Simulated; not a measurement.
# KAcSe2 (NaFeO2-type structure)

The computed numbers are results of PBE, scalar-relativistic (no spin polarisation) in a plane-wave PAW code at 600 eV, Γ-centred 6×6×6 mesh, 0.05 eV Gaussian smearing; PAW files: the program's generated set soft_2.

```xyz
4
Lattice="2.2927 1.3237 7.7186 -2.2927 1.3237 7.7186 0.0000 -2.6474 7.7186" Properties=species:S:1:pos:R:3 pbc="T T T"
K     0.0000    0.0000   11.5780
Ac    0.0000    0.0000    0.0000
Se    0.0000    0.0000    6.0382
Se    0.0000    0.0000   17.1177
```

The cell came from substitution into a structure type; whether the compound takes it is for experiment to say.

The geometry was relaxed with PBE and stays fixed; the gap of the first row includes a band path, the others are on their meshes. A negative pressure means that the level wants a smaller cell.

| level | k-mesh | gap (eV) | P (GPa) | f electrons (Löwdin) | rough cost (core-min) |
| --- | --- | --- | --- | --- | --- |
| PBE | 6×6×6 | 2.52 | 0.0 | 0.48 | – |
| PBE with spin–orbit coupling | 6×6×6 | 2.37 | -0.1 | 0.45 | 2.9 |
| PBEsol | 6×6×6 | 2.42 | -1.7 | 0.48 | 0.5 |

Give the gap and the pressure for r²SCAN (6×6×6).

Gap 2.93 eV, pressure -0.3 GPa; cost of the order of 40 core-seconds.

What do the gap and the pressure become under LDA (6×6×6)?

Gap 2.37 eV, pressure -2.9 GPa; cost of the order of 22 core-seconds.

**Why the levels differ.**

To first order a pressure P at this geometry moves the equilibrium volume by ΔV/V ≈ P/B0, with B0 = 28 GPa from PBE's equation of state: r²SCAN −0.30/28.2 = −1.1 %, about 34.8 Å³/atom; PBEsol −1.67/28.2 = −5.9 %, about 33.1 Å³/atom; LDA −2.92/28.2 = −10.4 %, about 31.5 Å³/atom (from 35.14). These are estimates, not relaxations, and those over 6 % overshoot where the cell shrinks, since it stiffens.

The pressures rise from LDA over PBEsol to PBE. The gradient terms favour an uneven density and so weaken the binding; PBEsol's are smaller than PBE's, and LDA has none.

Spin–orbit coupling narrows the gap on the mesh by 0.15 eV: it mixes and splits the levels near the band edges, and the outer parts move into the gap.

Kohn–Sham gaps of semilocal functionals lie under measured ones, often by a third or more.

Pressures are a third of the stress tensor's trace; costs are rough, on shared cores (Intel(R) Xeon(R) Platinum 8375C CPU @ 2.90GHz (Ice Lake)).
